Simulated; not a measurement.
Trial structure of AlCu, not yet relaxed:

```
Al Cu
1.0
     3.32902    0.00000    0.00000
     0.00000    3.32902    0.00000
     0.00000    0.00000    3.32902
Al Cu
1 1
Direct
  0.50000 0.50000 0.50000
  0.00000 0.00000 0.00000
```

Level of theory: DFT PBE, scalar-relativistic, plane waves, PAW. Cutoff 420 eV; k points 6×6×6 on the computed 2-atom cell (Γ-centred); Gaussian smearing, width 0.10 eV; no spin polarisation.

The zero of energy is the elements' standard structures at the same level; no fitted shifts are applied.

Problem. What does a single point on this coarse mesh give?

Solution. The pressure is -16.6 GPa (it wants to contract), the largest force is 0.00 eV/Å (symmetry fixes the atoms), and the energy is +0.20 eV/atom against the elements. The shortest distance is 2.88 Å.

Problem. Is it a good guess?

Solution. A rough one: relaxing gains about 0.34 eV/atom (the start's value is from the coarse mesh, so the gain is rough) in 8 ionic steps and ends at −0.14 eV/atom on the finer mesh. The symmetry stays Pm-3m (No. 221). The end has the caesium chloride type. The volume per atom shrinks by 27.4 %, from 18.4 to 13.4 Å³. The shortest distance goes from 2.88 Å (Al–Cu) to 2.59 Å (Al–Cu). Conventional cell: a = 2.991 Å. Al is surrounded by 8 Cu at 2.59 Å and 6 Al at 2.99 Å; around Cu lie 8 Al at 2.59 Å and 6 Cu at 2.99 Å.

The last run used an 18×18×18 mesh for its 2-atom cell and Gaussian smearing of 0.10 eV. The relaxation can't lower the symmetry of the start, and the grade says only how near the guess is to its own end. Symmetry constrained the relaxation, so the result can be a saddle point.

Wall times with 2 atoms in the input, where recorded: PBE single point, 0.65 s; PBE cell relaxation (2 runs), 2.9 to 15 s each. They ran on one thread of Intel Xeon Platinum 8488C (Sapphire Rapids). Launch command: `dft run input.yaml --threads 1 --pin off --max-ram 2560MiB --backend cpu --events-out ev --progress --plain --runs-dir out`. Each time covers all that its run computed. The hosts were shared, so the times are rough. The program was a development build.
